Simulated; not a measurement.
Cs2Pt (P-3m1) at 3 levels of theory

One geometry, relaxed with PBE; plane waves with PAW potentials, scalar-relativistic unless the row names spin-orbit coupling. No spin polarisation but for the spin–orbit row. Gaps are the least over mesh and band path; pressure is positive in compression.

```cif
data_structure
_symmetry_space_group_name_H-M 'P-3m1'
_symmetry_Int_Tables_number 164
_cell_length_a 5.2672
_cell_length_b 5.2672
_cell_length_c 6.8748
_cell_angle_alpha 90.000
_cell_angle_beta 90.000
_cell_angle_gamma 120.000
_cell_volume 165.17
loop_
_atom_site_label
_atom_site_type_symbol
_atom_site_symmetry_multiplicity
_atom_site_Wyckoff_symbol
_atom_site_fract_x
_atom_site_fract_y
_atom_site_fract_z
_atom_site_occupancy
Cs1 Cs 2 d 0.33333 0.66667 0.72105 1
Pt1 Pt 1 b 0.00000 0.00000 0.50000 1
```

```json
{"level": "PBE", "cutoff (eV)": "420", "k mesh": "6×6×4", "gap (eV)": "0.92", "pressure (GPa)": "0.0"}
{"level": "r2SCAN", "cutoff (eV)": "500", "k mesh": "6×6×4", "gap (eV)": "1.08", "pressure (GPa)": "-0.3"}
{"level": "PBE with spin-orbit coupling", "cutoff (eV)": "420", "k mesh": "6×6×4", "gap (eV)": "0.57", "pressure (GPa)": "0.0"}
```

Spin-orbit coupling matters for the bands of heavy elements and enters only rows that name it.

The cell was found from a structure generator's guess, not taken from experiment.

Wall time of the runs with 3 atoms in the input, where recorded: PBE cell relaxation, 15 s; PBE single point, 75 s; r2SCAN single point, 90 s; PBE single point with spin-orbit coupling, 2.2 min. They ran on one thread of Intel Xeon Platinum 8259CL (Skylake/Cascade Lake). The times give a sense of scale, and aren't a controlled comparison. The hosts were shared with other jobs. The program was a development build.
